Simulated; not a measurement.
# WCl$_{2}$F$_{4}$ (P-1) at 4 levels of theory

One geometry, relaxed with PBE; plane waves with PAW potentials, scalar-relativistic unless the row names spin-orbit coupling. No spin polarisation but for the spin–orbit row. +U rows take U_eff W 6.20 eV on the d shells. Gaps are the least over mesh and band path; pressure is positive in compression.

```cif
data_structure
_symmetry_space_group_name_H-M 'P-1'
_symmetry_Int_Tables_number 2
_cell_length_a 6.0336
_cell_length_b 6.2085
_cell_length_c 6.3787
_cell_angle_alpha 64.710
_cell_angle_beta 67.721
_cell_angle_gamma 61.887
_cell_volume 185.76
loop_
_atom_site_label
_atom_site_type_symbol
_atom_site_symmetry_multiplicity
_atom_site_Wyckoff_symbol
_atom_site_fract_x
_atom_site_fract_y
_atom_site_fract_z
_atom_site_occupancy
W1 W 1 a 0.00000 0.00000 0.00000 1
Cl1 Cl 2 i 0.24354 0.66838 0.26051 1
F1 F 2 i 0.29350 0.06572 0.79722 1
F2 F 2 i 0.94120 0.22416 0.15410 1
```

| level | cutoff (eV) | k mesh | gap (eV) | pressure (GPa) |
| --- | --- | --- | --- | --- |
| PBE | 420 | 6×6×4 | 3.00 | 0.0 |

Task: What comes out on the same cell with r2SCAN, PBE with spin-orbit coupling, PBE+U?

Result:
```
                       level  cutoff (eV)  k mesh  gap (eV)  pressure (GPa)
                      r2SCAN          500   6×6×4      3.26            -1.9
PBE with spin-orbit coupling          420   6×6×4      2.88             0.0
                       PBE+U          420   6×6×4      3.15             0.4
```

Spin-orbit coupling matters for the bands of heavy elements and enters only rows that name it. The cell holds layers, chains or molecules and no dispersion correction was added, so their binding is poorly described.

The cell was found from a proposed guess, not taken from experiment.

Wall times with 7 atoms in the input, where recorded: PBE cell relaxation (2 runs), 55 to 59 s each; PBE single point, 3.2 min; PBE+U single point, 3.6 min; r2SCAN single point, 5.5 min; PBE single point with spin-orbit coupling, 8.5 min. They ran on one thread of Arm Neoverse V1. Launch command: `dft run input.yaml --threads 1 --pin off --max-ram 2560MiB --backend cpu --events-out ev --progress --plain --runs-dir out`. The times give a sense of scale, and aren't a controlled comparison. The hosts were shared, and the program was a development build.
